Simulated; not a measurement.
# Calculated core-level photoemission for NbH₂

Cell: an entry of the Crystallography Open Database (COD), its atoms then relaxed with PBE in this cell, repeated to a supercell; a hole's nearest image is 6.5 Å away.

Space group Fm-3m (No. 225); a = 4.5630 Å.

```
site  Wyckoff  site symmetry       x       y       z
 Nb1       4a           m-3m  0.0000  0.0000  0.0000
  H9       8c           -43m  0.2500  0.2500  0.2500
```

One atom of each set is listed; the run and its k-mesh use a cell of 24 atoms with edges of 6.45, 6.45, 6.45 Å.

Method: Kohn–Sham DFT, PBE, plane waves and PAW, scalar-relativistic, 420 eV cutoff, Γ-centred 5×5×5 k-points, Fermi–Dirac smearing 0.05 eV.

Each value is a total-energy difference between the cell with one core hole and the ground state (ΔSCF), counted from the Fermi energy. 

(1) Give the Nb 3d lines of each distinct site.

Absolute PBE values can be off by an eV or more, and the 3d and 4f lines of heavy atoms by several eV. Multiplets, satellites and widths aren't calculated.

## Answers

(1) 

```csv
line,atom,first shell,E_B (eV),j = l + ½ / j = l − ½ (eV)
Nb 3d,1,8 H at 1.98 Å,202.3,201.2 / 204.0
```

For p, d and f shells E_B is the weighted mean of the two lines, whose splitting comes from the free atom's Dirac orbitals.

Timing: the run behind this (24 atoms in its input) took 37 s of wall time on one thread of Arm Neoverse V2. Command: `dft run input.yaml --threads 1 --pin off --max-ram 2560MiB --backend cpu --events-out ev --progress --plain --runs-dir out`. The host was shared, so the time is rough. The program was a development build.
